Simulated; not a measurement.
Single run: YbFe2Si2

Input:

```yaml
crystal:
  lattice:
    - [0.0, 3.80322491, 0.0]
    - [3.80322491, 0.0, 0.0]
    - [1.90161246, 1.90161246, -5.08156931]
  atoms:
    - { symbol: Si, position: [0.375, 0.375, 0.25] }
    - { symbol: Si, position: [0.625, 0.625, 0.75] }
    - { symbol: Fe, position: [0.75, 0.25, 0.5] }
    - { symbol: Fe, position: [0.25, 0.75, 0.5] }
    - { symbol: Yb, position: [0.0, 0.0, 0.0] }
  symmetry: { tolerance: 0.0003 }
kpoints:
  mp_grid: { grid: [5, 5, 5], shift: [0, 0, 0] }
magnetization:
  noncollinear: true
  spin_orbit: true
scf:
  occupations: { method: fermi_dirac }
hamiltonian:
  pseudopotentials: { kind: paw_fr }
  xc: pbe
basis:
  ecutwfc: "200 eV"
output:
  forces: true
  stress: true
  eigenvalues: true
```

The command:

```bash
dft run input.yaml --threads 1 --pin off --max-ram 2560MiB --backend cpu --events-out ev --progress --plain --runs-dir out
```

Origin of the cell: a known structure type with other elements, at an estimated volume, so it need not be a known compound.

The smearing width isn't typed, so it takes its default of 0.1 eV.

Output (shortened):

```
SCF iter   1: F=—  HF=-24027.755718 eV  Δρ=8.80e-1  dr2=6.68e2  dr2_m=0.00e0 (ungated)  |M|=0.00e0 ∫|m|=0.00e0 μB
SCF iter   2: F=—  HF=-24050.859269 eV  Δρ=5.65e-1  dr2=2.54e2  dr2_m=0.00e0 (ungated)  |M|=0.00e0 ∫|m|=0.00e0 μB
SCF iter   3: F=—  HF=-24022.300288 eV  Δρ=2.58e-1  dr2=3.54e1  dr2_m=0.00e0 (ungated)  |M|=0.00e0 ∫|m|=0.00e0 μB
SCF iter   4: F=—  HF=-24016.628399 eV  Δρ=2.20e-1  dr2=2.57e1  dr2_m=0.00e0 (ungated)  |M|=0.00e0 ∫|m|=0.00e0 μB  defer=34
[… 17 lines left out …]
SCF iter  22: F=—  HF=-24004.483686 eV  Δρ=1.43e-4  dr2=1.17e-5  dr2_m=0.00e0 (ungated)  |M|=0.00e0 ∫|m|=0.00e0 μB  defer=44
SCF iter  23: F=—  HF=-24004.483673 eV  Δρ=1.34e-5  dr2=2.75e-7  dr2_m=0.00e0 (ungated)  |M|=0.00e0 ∫|m|=0.00e0 μB  defer=44
SCF iter  24: F=—  HF=-24004.483673 eV  Δρ=1.05e-5  dr2=1.02e-7  dr2_m=0.00e0 (ungated)  |M|=0.00e0 ∫|m|=0.00e0 μB  defer=44
SCF iter  25: F=-24004.483673 eV  HF=-24004.483673 eV  Δρ=4.00e-6  dr2=1.10e-8  dr2_m=0.00e0 (ungated)  |M|=0.00e0 ∫|m|=0.00e0 μB
SCF 1 converged in 25 iterations: F = -24004.483673 eV  dr2 = 1.10e-8
SCF converged after 25 iterations
Magnetization: |M| = 0.0000 μB,  M = (+0.0000, +0.0000, +0.0000) μB
Absolute magnetization: 0.0000 μB (∫|m|)
  site 0: m = (+0.0000, +0.0000, +0.0000) μB, |m| = 0.0000 μB  (R = 0.94 Å)
  site 1: m = (+0.0000, +0.0000, +0.0000) μB, |m| = 0.0000 μB  (R = 0.94 Å)
  site 2: m = (+0.0000, +0.0000, +0.0000) μB, |m| = 0.0000 μB  (R = 0.94 Å)
[… 24 lines left out …]
  atom   1  Si    -0.000000    -0.000000     0.371740
  atom   2  Si     0.000000     0.000000    -0.371740
  atom   3  Fe     0.000000     0.000000     0.000000
  atom   4  Fe     0.000000     0.000000    -0.000000
  atom   5  Yb    -0.000000     0.000000     0.000000
  max |Σ_I F_I| component: 8.67e-19 eV/Å
--- Stress (GPa, compression-positive) ---
       23.458888      -0.000000       0.000000
       -0.000000      23.458888       0.000000
        0.000000       0.000000      15.058210
  P = ⅓ Tr σ = 20.6587 GPa (206.587 kbar)
```

Caveats: f shells without a U or exact exchange are poorly placed; settings drawn outside the advised range, so the result may not be the system's; the cutoff lies below the datasets' advice; the k mesh is coarse if the cell is a metal; the run holds no moments, so a magnetic state may lie lower.

It ran for 29 s on 1 thread of Arm Neoverse V1, with other jobs on the host, peak memory 0.52 GiB, from the program's own first density.
